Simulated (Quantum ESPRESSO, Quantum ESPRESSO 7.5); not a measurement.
# 2H-WSe2, 3 layers, AA' stacking against a metal electrode: a series in the charge of the slab

Wanted: a table for 2H-WSe2, 3 layers, AA' stacking against a metal electrode against the charge of the slab, and what can be fitted to it.

Calculated with Quantum ESPRESSO 7.5; plane-wave DFT, PBE, GBRV ultrasoft pseudopotentials (geometry by pw.x at PBE-D3(BJ), GBRV ultrasoft).

### Step 1. Set-up

The cell holds 9 atoms: 6 Se and 3 W. Its edges and angles: a = 3.320 Å, b = 3.320 Å, c = 33.621 Å, α = 90.0°, β = 90.0°, γ = 120.0°. It derives from WSe2. Vacuum lies along c.

Set-up: The slab is relaxed neutral under PBE-D3(BJ), then held. ESM with bc3: vacuum below and a metal electrode about 6 Å above the top atoms. Fermi-Dirac smearing of 0.004 Ry and a dense mesh. Charges are set per cell from the starting area.

Members 2, 3, 4.5, 6, 7 and 8 took the same steps and show in the table alone.

### Step 2. Relaxing cell and ions of the reference

What the set-up leaves free in this member is relaxed.

ref.relax.in

```
&control
  prefix = 'ref.relax'
  outdir = './out'
  pseudo_dir = './pseudo'
  nstep = 80
  forc_conv_thr = 0.0004
  calculation = 'vc-relax'
  etot_conv_thr = 1e-06
/
&system
  ibrav = 0
  nat = 9
  ntyp = 2
  ecutwfc = 50
  ecutrho = 250
  vdw_corr = 'grimme-d3'
  dftd3_version = 4
  occupations = 'smearing'
  smearing = 'fd'
  degauss = 0.004
/
&electrons
  conv_thr = 1e-09
  mixing_beta = 0.4
  electron_maxstep = 120
  mixing_mode = 'plain'
/
&ions
/
&cell
  cell_dofree = '2Dxy'
  press_conv_thr = 0.3
/
ATOMIC_SPECIES
  Se  78.9710  se_pbe_v1.uspp.F.UPF
  W   183.8400  w_pbe_v1.2.uspp.F.UPF
CELL_PARAMETERS angstrom
  3.32000000000000 0.00000000000000 0.00000000000000
  -1.66000000000000 2.87520434056434 0.00000000000000
  0.00000000000000 0.00000000000000 33.62104380171471
ATOMIC_POSITIONS crystal
  Se  0.333333333300 0.666666666700 0.237946211521
  W   0.000000000000 0.000000000000 0.293571312811
  Se  0.333333333300 0.666666666700 0.349196414101
  Se  0.000000000000 0.000000000000 0.444374898710
  W   0.333333333300 0.666666666700 0.500000000000
  Se  0.000000000000 0.000000000000 0.555625101290
  Se  0.333333333300 0.666666666700 0.650803585899
  W   0.000000000000 0.000000000000 0.706428687189
  Se  0.333333333300 0.666666666700 0.762053788479
K_POINTS automatic
  12 12 1 0 0 0
```

Started as:

```sh
OMP_NUM_THREADS=1 mpirun -n 16 pw.x -nk 8 -in ref.relax.in > ref.relax.out
```

What it wrote:

```text
Program PWSCF v.7.5 starts
[citation notice left out]

     Parallel version (MPI & OpenMP), running on      16 processor cores
     Number of MPI processes:                16
     Threads/MPI process:                     1

     MPI processes distributed on     1 nodes
[...]
Current dimensions of program PWSCF are:
     Max number of different atomic species (ntypx) = 10
     Max number of k-points (npk) =  40000
     Max angular momentum in pseudopotentials (lmaxx) =  4
     Message from routine setup:
     using ibrav=0 with symmetry is DISCOURAGED, use correct ibrav instead

     K-points division:     npool     =       8
     R & G space division:  proc/nbgrp/npool/nimage =       2
     Subspace diagonalization in iterative solution of the eigenvalue problem:
     a serial algorithm will be used

     Parallelization info
     --------------------
     sticks:   dense  smooth     PW     G-vecs:    dense   smooth      PW
     Min         336     273     81                72270    51685    8509
     Max         337     274     82                72313    51712    8514
     Sum         673     547    163               144583   103397   17023

     Using Slab Decomposition

     bravais-lattice index     =            0
     lattice parameter (alat)  =       6.2739  a.u.
     unit-cell volume          =    2165.7813 (a.u.)^3
     number of atoms/cell      =            9
     number of atomic types    =            2
     number of electrons       =        78.00
     number of Kohn-Sham states=           47
     kinetic-energy cutoff     =      50.0000  Ry
     charge density cutoff     =     250.0000  Ry
     scf convergence threshold =      1.0E-09
     mixing beta               =       0.4000
     number of iterations used =            8  plain     mixing
     energy convergence thresh.=      1.0E-06
     force convergence thresh. =      4.0E-04
     press convergence thresh. =      3.0E-01
     Exchange-correlation= SLA  PW   PBE  PBE
                           (   1   4   3   4   0   0   0)
     nstep                     =           80

     celldm(1)=   6.273891  celldm(2)=   0.000000  celldm(3)=   0.000000
     celldm(4)=   0.000000  celldm(5)=   0.000000  celldm(6)=   0.000000

     crystal axes: (cart. coord. in units of alat)
               a(1) = (   1.000000   0.000000   0.000000 )
               a(2) = (  -0.500000   0.866025   0.000000 )
               a(3) = (   0.000000   0.000000  10.126820 )

     reciprocal axes: (cart. coord. in units 2 pi/alat)
               b(1) = (  1.000000  0.577350 -0.000000 )
               b(2) = (  0.000000  1.154701  0.000000 )
               b(3) = (  0.000000 -0.000000  0.098748 )

     PseudoPot. # 1 for Se read from file:
     ./pseudo/se_pbe_v1.uspp.F.UPF
     Pseudo is Ultrasoft + core correction, Zval =  6.0
     Generated by new atomic code, or converted to UPF format
     Using radial grid of  877 points,  6 beta functions with:
                l(1) =   0
                l(2) =   0
                l(3) =   1
                l(4) =   1
                l(5) =   2
                l(6) =   2
     Q(r) pseudized with  8 coefficients,  rinner =    1.300   1.300   1.300
                                                       1.300   1.300

     PseudoPot. # 2 for W  read from file:
     ./pseudo/w_pbe_v1.2.uspp.F.UPF
     Pseudo is Ultrasoft + core correction, Zval = 14.0
     Generated by new atomic code, or converted to UPF format
     Using radial grid of  923 points,  8 beta functions with:
                l(1) =   0
                l(2) =   0
                l(3) =   0
                l(4) =   1
                l(5) =   1
                l(6) =   2
                l(7) =   2
                l(8) =   3
     Q(r) pseudized with  6 coefficients,  rinner =    1.350   1.350   1.350
                                                       1.350   1.350   1.350
                                                       1.350

     atomic species   valence    mass     pseudopotential
     Se                6.00    78.97100     Se( 1.00)
     W                14.00   183.84000     W ( 1.00)

     12 Sym. Ops. (no inversion) found

   Cartesian axes

     site n.     atom                  positions (alat units)
         1        Se     tau(   1) = (  -0.0000000   0.5773503   2.4096386  )
         2        W      tau(   2) = (   0.0000000   0.0000000   2.9729440  )
         3        Se     tau(   3) = (  -0.0000000   0.5773503   3.5362494  )
         4        Se     tau(   4) = (   0.0000000   0.0000000   4.5001048  )
         5        W      tau(   5) = (  -0.0000000   0.5773503   5.0634102  )
         6        Se     tau(   6) = (   0.0000000   0.0000000   5.6267156  )
         7        Se     tau(   7) = (  -0.0000000   0.5773503   6.5905710  )
         8        W      tau(   8) = (   0.0000000   0.0000000   7.1538765  )
         9        Se     tau(   9) = (  -0.0000000   0.5773503   7.7171819  )

     --------------------------------------------
     DFT-D3 Dispersion Correction (3-body terms):
     --------------------------------------------
       Reference C6 values for interpolation:

         atom   Coordination number   C6
         Se         0.000           427.35
         Se         0.990           427.57
         Se         1.981           421.05
         W          0.000          1628.72
         W          1.929          1086.81
         W         10.915           796.19

       Values used:

         atom   Coordination number  R0_AB[au]  C6      C8
         Se         3.684            3.332    421.05  29958.36
         W          8.393            3.766    796.19 128250.55
         Se         3.791            3.332    421.05  29958.36
         Se         3.792            3.332    421.05  29958.36
         W          8.400            3.766    796.19 128250.55
         Se         3.792            3.332    421.05  29958.36
         Se         3.791            3.332    421.05  29958.36
         W          8.393            3.766    796.19 128250.55
         Se         3.684            3.332    421.05  29958.36

         Molecular C6 ( Ry / a.u.^6 ) =     43140.90

     number of k points=    19  Fermi-Dirac smearing, width (Ry)=  0.0040
                       cart. coord. in units 2pi/alat
        k(    1) = (   0.0000000   0.0000000   0.0000000), wk =   0.0138889
        k(    2) = (   0.0000000   0.0962250   0.0000000), wk =   0.0833333
        k(    3) = (   0.0000000   0.1924501   0.0000000), wk =   0.0833333
        k(    4) = (   0.0000000   0.2886751   0.0000000), wk =   0.0833333
[...]
atom    6 type  1   force =    -0.00000000    0.00000000   -0.03644565
     atom    7 type  1   force =    -0.00000000    0.00000000    0.03591427
     atom    8 type  2   force =     0.00000000    0.00000000   -0.00172231
     atom    9 type  1   force =    -0.00000000   -0.00000000   -0.03829493

     Total force =     0.090417     Total SCF correction =     0.000119

     Computing stress (Cartesian axis) and pressure

     negative rho (up, down):  2.015E-01 0.000E+00
          total   stress  (Ry/bohr**3)                   (kbar)     P=      -25.15
  -0.00005080  -0.00000000   0.00000000           -7.47       -0.00        0.00
  -0.00000000  -0.00005080   0.00000000           -0.00       -7.47        0.00
   0.00000000   0.00000000  -0.00041121            0.00        0.00      -60.49

     Energy error            =      4.2E-02 Ry
     Gradient error          =      3.8E-02 Ry/Bohr
     Cell gradient error     =      7.5E+00 kbar

     number of scf cycles    =   3
     number of bfgs steps    =   2

     enthalpy           old  =    -739.6020823189 Ry
     enthalpy           new  =    -739.6445653843 Ry

     CASE: enthalpy          _new < enthalpy          _old

     new trust radius        =       0.1048777184 bohr
     new conv_thr            =       0.0000000010 Ry

     new unit-cell volume =   2060.77520 a.u.^3 (   305.37538 Ang^3 )
     density =      5.57552 g/cm^3

CELL_PARAMETERS (angstrom)
   3.238516375  -0.000000000   0.000000000
  -1.619258187   2.804637451   0.000000000
   0.000000000   0.000000000  33.621043802

ATOMIC_POSITIONS (crystal)
Se               0.3333333333        0.6666666667        0.2429621240
W                0.0000000000        0.0000000000        0.2936505505
Se               0.3333333333        0.6666666667        0.3443759134
Se              -0.0000000000        0.0000000000        0.4492181615
W                0.3333333333        0.6666666667        0.5000000000
Se              -0.0000000000       -0.0000000000        0.5507818385
Se               0.3333333333        0.6666666667        0.6556240866
W                0.0000000000        0.0000000000        0.7063494495
Se               0.3333333333        0.6666666667        0.7570378760

[...]
NEW-OLD atomic charge density approx. for the potential
     New effective cutoffs (rho, wfc):  262.37   52.54

     negative rho (up, down):  2.014E-01 0.000E+00

     total cpu time spent up to now is      145.6 secs

     per-process dynamical memory:   124.4 Mb

[...]
!    total energy              =    -739.65509317 Ry
[...]
Total force =     0.004313     Total SCF correction =     0.000017
[...]
number of bfgs steps    =   3
[...]
new trust radius        =       0.0273634717 bohr
[...]
!    total energy              =    -739.65637941 Ry
[...]
Total force =     0.009049     Total SCF correction =     0.000005
[...]
number of bfgs steps    =   4
[...]
new trust radius        =       0.0300998188 bohr
[...]
!    total energy              =    -739.66300535 Ry
[...]
Total force =     0.024907     Total SCF correction =     0.000017
[...]
number of bfgs steps    =  21
[...]
WARNING: bfgs curvature condition failed, Theta= 0.971
     new trust radius        =       0.0108920263 bohr
[...]
iteration #  9     ecut=    50.00 Ry     beta= 0.40
[...]
negative rho (up, down):  2.045E-01 0.000E+00

[...]
End of self-consistent calculation

          k = 0.0000 0.0000 0.0000 ( 12857 PWs)   bands (ev):

   -69.9169 -69.9133 -69.9133 -34.1652 -34.1611 -34.1610 -34.0350 -34.0350
   -34.0297 -34.0297 -34.0297 -34.0297 -10.8535 -10.7476 -10.6570  -9.6340
    -9.4589  -9.3204  -2.6048  -2.2066  -1.7834   1.0812   1.7462   1.7462
     1.7670   1.7670   1.7693   1.7693   1.8523   2.7585   2.8769   2.8769
     2.9092   2.9092   2.9230   2.9230   3.4967   4.0803   4.3593   7.0676
     7.0676   7.0887   7.0887   7.1199   7.1199   7.2095   7.2095

          k =-0.0000 0.0972 0.0000 ( 12841 PWs)   bands (ev):

   -69.9162 -69.9126 -69.9126 -34.1621 -34.1580 -34.1580 -34.0510 -34.0456
   -34.0456 -34.0387 -34.0334 -34.0334 -10.7480 -10.6426 -10.5521  -9.5765
    -9.4054  -9.2710  -2.4707  -2.0749  -1.6504   0.9644   1.4244   1.4493
     1.4543   1.6501   1.8465   1.8693   1.8734   2.2330   2.6950   2.7299
     2.7458   2.8632   2.9058   3.1453   3.5074   4.0073   4.2069   6.8405
     6.8602   6.8743   6.8765   6.9402   6.9793   7.0315   7.1148

          k =-0.0000 0.1944 0.0000 ( 12864 PWs)   bands (ev):

   -69.9143 -69.9107 -69.9107 -34.1538 -34.1497 -34.1497 -34.0943 -34.0889
   -34.0889 -34.0489 -34.0436 -34.0436 -10.4448 -10.3414 -10.2517  -9.4115
    -9.2523  -9.1303  -2.0963  -1.7116  -1.2866   0.6365   0.6454   0.6960
     0.7008   1.1623   1.4953   2.1198   2.1483   2.1625   2.2745   2.3134
     2.3314   2.6049   2.7488   3.0852   3.4300   3.6681   3.7382   6.1330
     6.3068   6.5267   6.6402   6.7181   6.8250   6.8661   6.9241

          k =-0.0000 0.2916 0.0000 ( 12910 PWs)   bands (ev):

   -69.9117 -69.9081 -69.9081 -34.1531 -34.1476 -34.1476 -34.1424 -34.1384
   -34.1384 -34.0628 -34.0575 -34.0574  -9.9860  -9.8879  -9.8016  -9.1636
    -9.0247  -8.9231  -1.6033  -1.2653  -0.8912  -0.2682  -0.2033  -0.1042
     0.1837   0.5112   0.6548   1.7986   1.8426   1.8685   2.1930   2.4109
     2.4949   2.5408   2.5636   2.7331   3.1064   3.1794   3.1966   5.8452
     6.1120   6.4455   6.4488   6.5452   6.6362   6.7992   7.1199

          k =-0.0000 0.3887 0.0000 ( 12928 PWs)   bands (ev):

   -69.9091 -69.9055 -69.9055 -34.2111 -34.2056 -34.2056 -34.1310 -34.1270
   -34.1270 -34.0766 -34.0713 -34.0713  -9.4520  -9.3655  -9.2887  -8.8801
    -8.7703  -8.6968  -1.5739  -1.4194  -1.2927  -0.7593  -0.6583  -0.3028
    -0.3017  -0.0777   0.0358   1.4050   1.4523   1.4806   1.8952   2.1010
     2.3557   2.7724   2.8338   2.8898   2.9055   2.9521   2.9545   6.0592
     6.2933   6.3690   6.4405   6.5038   6.5862   7.1561   7.5186

          k =-0.0000 0.4859 0.0000 ( 12924 PWs)   bands (ev):

   -69.9072 -69.9036 -69.9036 -34.2532 -34.2476 -34.2476 -34.1226 -34.1186
   -34.1186 -34.0867 -34.0814 -34.0814  -8.9822  -8.9150  -8.8572  -8.6377
    -8.5634  -8.5220  -2.1632  -2.0397  -1.9401  -1.0256  -0.9425  -0.8222
    -0.4065  -0.1106   0.1222   1.1501   1.1992   1.2290   1.7973   1.9405
     2.0993   2.8385   2.9629   3.0378   3.0434   3.1356   3.2072   6.4777
     6.5089   6.5141   6.5424   6.6623   6.8352   7.4303   7.7960

[...]
the Fermi energy is     4.8867 ev

!    total energy              =    -739.66338541 Ry
     estimated scf accuracy    <          9.5E-11 Ry
     smearing contrib. (-TS)   =      -0.00000013 Ry
     internal energy E=F+TS    =    -739.66338528 Ry

     The total energy is F=E-TS. E is the sum of the following terms:
     one-electron contribution =   -4978.98193133 Ry
     hartree contribution      =    2502.55069731 Ry
     xc contribution           =    -302.28621400 Ry
     ewald contribution        =    2039.31809174 Ry
     DFT-D3 Dispersion         =      -0.26402901 Ry

     convergence has been achieved in   9 iterations

     negative rho (up, down):  2.045E-01 0.000E+00

     Forces acting on atoms (cartesian axes, Ry/au):

     atom    1 type  1   force =    -0.00000000    0.00000000   -0.00733328
     atom    2 type  2   force =    -0.00000000   -0.00000000    0.00043507
     atom    3 type  1   force =    -0.00000000    0.00000000    0.00724523
     atom    4 type  1   force =     0.00000000    0.00000000   -0.00798047
     atom    5 type  2   force =    -0.00000000   -0.00000000    0.00000000
     atom    6 type  1   force =     0.00000000   -0.00000000    0.
```

Elapsed: 18 min, on 16 MPI ranks of Arm Neoverse V1, shared host; peak memory 3.3 GiB.

The steps of the relaxation (22 of 27):

```tsv
step	energy less that of the first step (eV)	largest force (eV/Å)	volume (Å³)
1	0.0000	2.6177	320.94
2	-0.9034	1.9138	314.46
3	-1.4814	0.9846	308.63
5	-1.6422	0.1248	307.22
6	-1.6567	0.1408	309.25
7	-1.6695	0.0955	312.32
8	-1.6712	0.0479	313.55
10	-1.6718	0.0519	313.66
11	-1.6723	0.0621	313.70
12	-1.6731	0.0738	313.73
13	-1.6744	0.0876	313.78
15	-1.6789	0.1257	313.90
16	-1.6830	0.1524	313.99
17	-1.6887	0.1856	314.10
18	-1.6968	0.2260	314.25
20	-1.7196	0.3294	314.69
21	-1.7270	0.3314	314.89
22	-1.7323	0.2747	314.80
23	-1.7375	0.2052	314.63
25	-1.7439	0.0036	314.10
26	-1.7439	0.0016	314.10
27	-1.7403	0.0016	314.10
```

```tsv
cell as run	before	after	change
a (Å)	3.320	3.284	-1.1 %
b (Å)	3.320	3.284	-1.1 %
```

The atoms that moved most (Å, along periodic axes as changes of fractional coordinates times the final cell, across vacuum about the mean position):

```tsv
atom	dx	dy	dz	length
Se9	0.000	0.000	-0.672	0.672
Se1	0.000	0.000	0.672	0.672
W2	0.000	0.000	0.488	0.488
W8	0.000	0.000	-0.488	0.488
Se3	0.000	0.000	0.304	0.304
Se7	0.000	0.000	-0.304	0.304
Se4	0.000	0.000	0.185	0.185
Se6	0.000	0.000	-0.185	0.185
```

 The last row is no step: it is a fresh SCF in the final cell with a new plane-wave basis, +4 meV from the row before.

This step gave:

```
free energy  : -10063.6358 eV
Fermi energy : 4.878 eV
```

(Part 1 of 3 ends here.)

[Logs are printed without paths, hosts, clocks, repeated set-up lines and the standing remarks that a program may print on its own settings, such as how far it seeks lower states.]

[Hosts, paths, dates, database ids (printed as entryN), source tags and the programs' standing remarks are cut or masked in the printed files.]

[Maps of the electrostatic potential energy from the unnamed code leave out the sawtooth potential of an applied field or a dipole correction, so their vacuum need not be flat; planar profiles and work functions include it.]
